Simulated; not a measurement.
An input:

```yaml
crystal:
  lattice:
    - [3.922102436, 0.0, 0.0]
    - [-1.961051218, 3.3966403458, 0.0]
    - [0.0, 0.0, 6.4357869488]
  atoms:
    - { symbol: Ca, position: [0.3333333333, 0.6666666667, 0.25] }
    - { symbol: Ca, position: [0.6666666667, 0.3333333333, 0.75] }
hamiltonian:
  xc: blyp
  pseudopotentials:
    kind: paw
    paw:
      Ca: "pseudopotentials/Ca.paw"
basis:
  ecutwfc: 420
  fft_grid_basis: typed
kpoints:
  mp_grid: { grid: [11, 11, 6], shift: [0, 0, 0] }
magnetization:
  spin_polarized: false
scf:
  occupations: { method: fermi_dirac, width: 0.1 }
  lower_state_search: "off"
output:
  stress: true
```

Output

```
Engine: dft, x86_64-unknown-linux-gnu
Pseudopotentials: kind: paw
Pseudopotential: Ca, paw, valence charge 10, recommended cutoff 420 eV (normal) 
Functional definition: BLYP
  parameter beta = 0.0042
  parameter a = 0.04918
  parameter b = 0.132
  parameter c = 0.2533
  parameter d = 0.349
  exchange = b88_x(beta = beta)
  correlation = lyp_c(a = a, b = b, c = c, d = d)
Crystal: 2 atoms, lattice volume = 85.737 Å³
Basis set: ecut = 420 eV, 1713 PW (Γ), exchange–correlation on 54×54×90 points (8 copies of the dense FFT grid, shifted against one another)
Bands: 14, of which v1, the nominal top of the filled ones, is band 10 counted from 1 (9 counted from 0)
Symmetry: 24 space group operations
Space group: P63/mmc (ITA 194), of the structure as read, at distance tolerance 4.4e-5 Å
k-points: 64 of 726
Non-local potential: Ca, projectors of the file, l = 0: 3, l = 1: 2, l = 2: 2
PAW form: soft (Blöchl's): semilocal exchange-correlation on the pseudo side does not see the compensation charge
PAW frozen core: Ca, regenerated for the run's functional, and the local potential with it (the file was generated under x = pbe(κ = 0.804, μ = 0.2195149727645171), c = pbe(β = 0.06672455060314922))
PAW one-centre angular grid: Ca, 110 points (default); XC on 64 Gauss nodes
Initial density: superposition of atomic densities (neutral atoms: chi_scale 0, normalization atom), corrected by the library's trained network
Initial wavefunctions: pseudopotential atomic-orbital guess
Functional: x = b88, c = lyp
SCF iter   1: F=—  HF=-3645.282399 eV  |F-HF|=—  |Δ(HF+E_count)|=         —  Δρ=3.13e-3  dr2=6.20e-3  ethr=1.77e-3  ⟨swp⟩=7.2  Hψ=13220  notcnv=0
automatic band count: the SCF goes on with 18 bands, as 14 were too few: the levels above may hold too much charge
SCF iter   2: F=—  HF=-3645.283419 eV  |F-HF|=—  |Δ(HF+E_count)|=   1.02e-3  Δρ=1.82e-3  dr2=2.77e-3  ethr=3.10e-5  ⟨swp⟩=1.6  Hψ=1771  notcnv=0
SCF iter   3: F=—  HF=-3645.284339 eV  |F-HF|=—  |Δ(HF+E_count)|=   9.20e-4  Δρ=4.20e-4  dr2=2.10e-4  ethr=1.38e-5  ⟨swp⟩=3.0  Hψ=1893  notcnv=0
SCF iter   4: F=—  HF=-3645.284513 eV  |F-HF|=—  |Δ(HF+E_count)|=   1.74e-4  Δρ=1.06e-4  dr2=1.78e-5  ethr=1.05e-6  ⟨swp⟩=2.2  Hψ=1416  notcnv=0
SCF iter   5: F=—  HF=-3645.284526 eV  |F-HF|=—  |Δ(HF+E_count)|=   1.32e-5  Δρ=4.63e-5  dr2=3.54e-6  ethr=8.91e-8  ⟨swp⟩=2.1  Hψ=1692  notcnv=0
SCF iter   6: F=—  HF=-3645.284527 eV  |F-HF|=—  |Δ(HF+E_count)|=   4.70e-7  Δρ=1.47e-5  dr2=3.75e-7  ethr=1.77e-8  ⟨swp⟩=3.0  Hψ=2006  notcnv=0
SCF iter   7: F=-3645.284527 eV  HF=-3645.284527 eV  |F-HF|=2.17e-8  |Δ(HF+E_count)|=   1.48e-7  Δρ=3.67e-6  dr2=1.71e-8  ethr=5.00e-10  ⟨swp⟩=4.0  Hψ=2933  notcnv=0
SCF 1 converged in 7 iterations: F = -3645.284527 eV  dr2 = 1.71e-8
SCF converged after 7 iterations
Free energy (F): -3645.284527 eV
Harris-Foulkes:  -3645.284527 eV  (|F-HF|=2.17e-8)
Internal energy: -3645.195758 eV  (E = F + TS)
E sigma→0 (E₀):  -3645.240142 eV
Entropy (-TS):   -0.088769 eV (-44.385 meV/atom)
Fermi energy:    5.302144 eV
--- Per-component energies (eV) ---
  E_band       = -345.978702
  E_kinetic    = 551.131367
  E_local      = -1711.216983  (includes V_loc(G=0)·N_el)
  E_nonlocal   = 129.153953
  E_hartree    = 574.061214
  E_xc         = -268.322154
  E_vxc        = -333.865750  (∫ρ·V_xc dr)
  E_paw        = -1731.736180  (= ΣΔE_a)
  E_vpaw       = -129.307195  (= ΣTr[D̂ρ^β])
  E_aug_tail   = -0.000011  (compensation charges beyond the density's cutoff)
  E_ewald      = -1188.302498
  E_core_change = 0.035537  (= ΣΔE_core)
  E_smearing   = -0.088769  (= −TS)
  E_closure    = 0.000000  (closes the sum)
  Σ components = -3645.284527   (vs F -3645.284527, Δ=0.00e0)
--- Stress (GPa, compression-positive) ---
        0.017184      -0.000000       0.000000
       -0.000000       0.017184       0.000000
        0.000000       0.000000      -0.020134
  P = ⅓ Tr σ = 0.0047 GPa (0.047 kbar)
```

Command:

```sh
dft run input.yaml --threads 2 --pin off --max-ram 5120MiB --backend cpu --events-out ev --progress --plain --runs-dir out
```

On 2 threads of Intel(R) Xeon(R) Platinum 8488C (Sapphire Rapids) (shared host) this took about 1.6 s of wall time and 3.1 s of CPU time.
